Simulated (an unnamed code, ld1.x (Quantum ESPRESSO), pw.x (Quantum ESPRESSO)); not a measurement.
## Equation-of-state test of one TM potential (cadmium (Cd))

* Element: cadmium
* Generator: ld1.x (Quantum ESPRESSO) 7.5
* Type: norm-conserving Troullier–Martins (Kleinman–Bylander form)
* Functional: PBE
* Relativity: scalar-relativistic
* Frozen core: [Kr]
* Valence charge: 12
* Reference configuration: 4d10 5s2 5p0
* Partial waves: 5s (bound): rc 1.95 bohr; 5p (bound, empty): rc 3.60 bohr; 4d (bound): rc 1.85 bohr
* Local potential: all-electron potential smoothed inside 1.75 bohr (lloc = -1)
* Core correction: Bessel-smoothed model core inside 1.90 bohr

Crystal test: sc Cd in pw.x 7.5, no spin, 11³ k-points, Fermi–Dirac smearing 0.01 Ry, cutoffs 120/480 Ry. The reference is all-electron LAPW (unnamed code) with the same functional, mesh and smearing; V0 and B0 come from Birch–Murnaghan fits to the pressures at five volumes. Errors are pseudo minus all-electron; Δ is the rms difference of the E(V) curves that follow from these fits, minima aligned, over ±6 % about the mean V0. Mesh and smearing are coarse, so the numbers serve the comparison and aren't converged zero-temperature values; the lattice is a test structure that the element need not adopt.

| V (Å³/atom) | P all-electron (GPa) | P pseudo (GPa) |
| --- | --- | --- |
| 25.526 | 1.81 | -22.50 |
| 26.198 | 0.83 | -21.98 |
| 26.870 | -0.00 | -21.42 |
| 27.542 | -0.70 | -20.84 |
| 28.213 | -1.28 | -20.24 |

All-electron: a0 = 2.995 Å (V0 = 26.87 Å³/atom), B0 = 30.3 GPa.

Pseudopotential: mean pressure error (GPa): -21.53. The pressure does not cross zero within the volumes sampled, so no fit is given. The largest radius (3.60 bohr) exceeds half the bond length (2.83 bohr), so the spheres overlap, which is one possible source of error among others. This is a poor potential for the solid. The pseudo pressure rises with volume over the whole range, a mechanical instability. Note: ghost state, extra bound levels that the all-electron valence spectrum of the same l lacks: s at -34.5 eV. A true bound ghost makes a file unfit for plane-wave use. Atomic configuration tests: 2 of 7 tests not solved or not reliable. The logarithmic derivative shows an extra or strongly shifted pseudo pole above the reference energy (p near 1.38 Ry).

Problem. At the middle volume, how do free energy and pressure move when the wave cutoff is lowered (ecutrho kept at four times it)?

Solution.

```
cutoff (Ry)  shift of F (meV/atom)  shift of P (GPa)
         54                 +260.5            -12.81
         72                  +29.8             +0.04
         96                  +10.5             -0.25
```

Input at the middle volume:

```
&control
  calculation='scf', prefix='x', pseudo_dir='./', outdir='./tmp', tstress=.true., disk_io='none'
/
&system
  ibrav=0, nat=1, ntyp=1, ecutwfc=120, ecutrho=480, nbnd=14,
  occupations='smearing', smearing='fd', degauss=0.01
/
&electrons
  conv_thr=1e-09, mixing_beta=0.4, electron_maxstep=70
/
ATOMIC_SPECIES
Cd 1.0 Cd.UPF
CELL_PARAMETERS angstrom
  2.99517744 0.00000000 0.00000000
  0.00000000 2.99517744 0.00000000
  0.00000000 0.00000000 2.99517744
ATOMIC_POSITIONS crystal
Cd 0.0000 0.0000 0.0000
K_POINTS automatic
11 11 11 0 0 0
```

```bash
pw.x < Cd.scf.in > Cd.scf.out
```

Lines of the output:

```
Message from routine setup:
     using ibrav=0 with symmetry is DISCOURAGED, use correct ibrav instead
     lattice parameter (alat)  =       5.6601  a.u.
     unit-cell volume          =     181.3277 (a.u.)^3
     number of electrons       =        12.00
     number of Kohn-Sham states=           14
     kinetic-energy cutoff     =     120.0000  Ry
     charge density cutoff     =     480.0000  Ry
     scf convergence threshold =      1.0E-09
     Exchange-correlation= PBE
     number of k points=    56  Fermi-Dirac smearing, width (Ry)=  0.0100
     iteration #  1     ecut=   120.00 Ry     beta= 0.40
     total energy              =     -99.31487251 Ry
     estimated scf accuracy    <       4.02665206 Ry
     iteration #  2     ecut=   120.00 Ry     beta= 0.40
     total energy              =     -99.86541713 Ry
     estimated scf accuracy    <       1.25515388 Ry
     iteration #  3     ecut=   120.00 Ry     beta= 0.40
     total energy              =     -99.87388498 Ry
     estimated scf accuracy    <       0.21011486 Ry
     iteration #  4     ecut=   120.00 Ry     beta= 0.40
     total energy              =     -99.89116399 Ry
     estimated scf accuracy    <       0.00299990 Ry
     iteration #  5     ecut=   120.00 Ry     beta= 0.40
     total energy              =     -99.89171084 Ry
     estimated scf accuracy    <       0.00032799 Ry
     iteration #  6     ecut=   120.00 Ry     beta= 0.40
     total energy              =     -99.89170483 Ry
     estimated scf accuracy    <       0.00004634 Ry
     iteration #  7     ecut=   120.00 Ry     beta= 0.40
     total energy              =     -99.89171001 Ry
     estimated scf accuracy    <       0.00000109 Ry
     iteration #  8     ecut=   120.00 Ry     beta= 0.40
     total energy              =     -99.89171035 Ry
     estimated scf accuracy    <       0.00000039 Ry
     iteration #  9     ecut=   120.00 Ry     beta= 0.40
     total energy              =     -99.89171039 Ry
     estimated scf accuracy    <       0.00000001 Ry
     iteration # 10     ecut=   120.00 Ry     beta= 0.40
     the Fermi energy is     5.4218 ev
!    total energy              =     -99.89171039 Ry
     estimated scf accuracy    <          3.9E-11 Ry
     smearing contrib. (-TS)   =      -0.01121533 Ry
     The total energy is F=E-TS. E is the sum of the following terms:
     one-electron contribution =     -36.25316214 Ry
     hartree contribution      =      29.40542842 Ry
     xc contribution           =     -20.84793078 Ry
     ewald contribution        =     -72.18483056 Ry
     convergence has been achieved in  10 iterations
          total   stress  (Ry/bohr**3)                   (kbar)     P=     -214.19
     Message from routine punch:
     Nothing written, as per user request (disk_io='none')
```

The run at the middle volume (56 k-points, 10 iterations) took about 32 s on one core of a shared host (Neoverse-V1, 32 threads, 247 GiB, load 14).
